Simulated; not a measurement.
Level of theory: DFT PBE, scalar-relativistic, plane waves, PAW. Settings: cutoff 420 eV, Γ-centred meshes spaced at most about 0.3 Å⁻¹, and about 0.25 Å⁻¹ or finer for metals (2π included), Gaussian smearing. No spin polarisation.

These are static total energies at zero pressure.

Compare these two cells of Zn3S2O, each relaxed at this level.

A.

```
CELL_PARAMETERS angstrom
-1.84371 1.84371 7.57981
1.84371 -1.84371 7.57981
1.84371 1.84371 -7.57981
ATOMIC_POSITIONS crystal
Zn 0.68669 0.68669 0.00000
Zn 0.31331 0.31331 0.00000
Zn 0.00000 0.00000 0.00000
S 0.40650 0.90650 0.50000
S 0.09350 0.59350 0.50000
O 0.75000 0.25000 0.50000
```

B.

```
CELL_PARAMETERS angstrom
3.45186 0.00000 0.00000
-1.72593 2.98940 0.00000
0.00000 0.00000 8.32929
ATOMIC_POSITIONS crystal
Zn 0.66667 0.33333 0.86036
Zn 0.33333 0.66667 0.13964
Zn 0.00000 0.00000 0.50000
S 0.66667 0.33333 0.31869
S 0.33333 0.66667 0.68131
O 0.00000 0.00000 0.00000
```

Task: Which would you expect to be lower, and how large is the difference?

Result: A is lower, by 0.30 eV/atom. A has S and O ordered on zinc blende sites, space group I-4m2 (No. 119), 17.2 Å³/atom and a gap of 1.11 eV on its mesh; B has S and O ordered on rock salt sites, space group P-3m1 (No. 164), 14.3 Å³/atom and no gap. Counting O or S atoms around Zn (for each partner element, those within 1.25 times its shortest distance or 1.15 times the sum of covalent radii, where it is the nearest in units of that sum or under 1.3), A has Zn 4 and B has Zn 6. The lower one is the more open, so pressure narrows the difference. In A, Zn on a site of symmetry 2mm has 2 O at 2.08 Å and 2 S at 2.32 Å; S is surrounded by 4 Zn at 2.32–2.33 Å; O has 4 Zn at 2.08 Å; 1 more site not described. In B, around Zn on a site of symmetry 3m lie 3 O at 2.31 Å and 3 S at 2.49 Å; around S lie 6 Zn at 2.49–2.50 Å; O is surrounded by 6 Zn at 2.31 Å; 1 more site not described. Both come from invented guesses.

Kohn–Sham gaps at this level usually fall short of measured ones. The zero gap of P-3m1 may come from the functional, which often closes small gaps. Cells relaxed within their symmetry can be saddle points.
